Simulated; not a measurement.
Here is an unrelaxed guess for HfSnO4.

```cif
data_structure
_symmetry_space_group_name_H-M 'P 1'
_symmetry_Int_Tables_number 1
_cell_length_a 3.9011
_cell_length_b 3.9011
_cell_length_c 5.5170
_cell_angle_alpha 90.000
_cell_angle_beta 90.000
_cell_angle_gamma 90.000
_cell_volume 83.96
loop_
_atom_site_label
_atom_site_type_symbol
_atom_site_fract_x
_atom_site_fract_y
_atom_site_fract_z
_atom_site_occupancy
Hf1 Hf 0.50000 0.50000 0.50000 1
Sn1 Sn 0.00000 0.00000 0.00000 1
O1 O 0.50000 0.00000 0.25000 1
O2 O 0.00000 0.50000 0.75000 1
O3 O 0.50000 0.00000 0.75000 1
O4 O 0.00000 0.50000 0.25000 1
```

Computed with an electronic-structure code, DFT PBE, scalar-relativistic, plane waves, PAW. Plane waves to 420 eV, a k mesh through Γ of 4×4×4 on the computed 6-atom cell and Gaussian smearing (0.10 eV); no spin polarisation.

Formation energies are uncorrected and refer to the elements' standard structures at the same level (O₂ as a molecule). The references include grey tin.

Problem. Estimate its pressure, forces and energy as it stands.

Solution. The pressure is -28.8 GPa (the mean over three directions, positive in compression), the largest force is 0.56 eV/Å, and the energy is −2.02 eV/atom against the elements. The shortest distance is 2.39 Å.

Problem. Is it a good guess?

Solution. A rough one: relaxing gains about 0.31 eV/atom in 13 ionic steps and ends at −2.333 eV/atom on the finer mesh. The symmetry stays P4/mmm (No. 123). The volume per atom shrinks by 19.8 %, from 14.0 to 11.2 Å³. The shortest distance goes from 2.39 Å (Hf–O and Sn–O) to 2.22 Å (Hf–O). Conventional cell: a = 3.624 Å, c = 5.124 Å. Hf is surrounded by 8 O at 2.22 Å; around Sn lie 8 O at 2.22 Å; around O lie 2 Hf at 2.22 Å, 2 Sn at 2.22 Å and 6 O at 2.55–2.58 Å.

The last run used an 8×8×6 mesh (in the run's order of axes) for its 6-atom cell and Gaussian smearing of 0.02 eV. These runs have no spin–orbit coupling, which can matter for Hf. The relaxation can't lower the symmetry of the start, and the grade says only how near the guess is to its own end. Symmetry constrained the relaxation, so the result can be a saddle point. Another cell of HfSnO4 relaxed alike, in Cmmm, lies 186 meV/atom lower, so this cell isn't the stable form at this level.

Wall-clock times with 6 atoms in the input, where recorded: PBE single point, 1.3 s; PBE cell relaxation (4 runs), 3.8 to 13 s each. They ran on one thread of AMD EPYC 9R45 (Zen 5). Launch command: `dft run input.yaml --threads 1 --pin off --max-ram 2560MiB --backend cpu --events-out ev --progress --plain --runs-dir out`. This isn't a like-for-like benchmark. The hosts were shared, so the times are rough. The program was a development build.
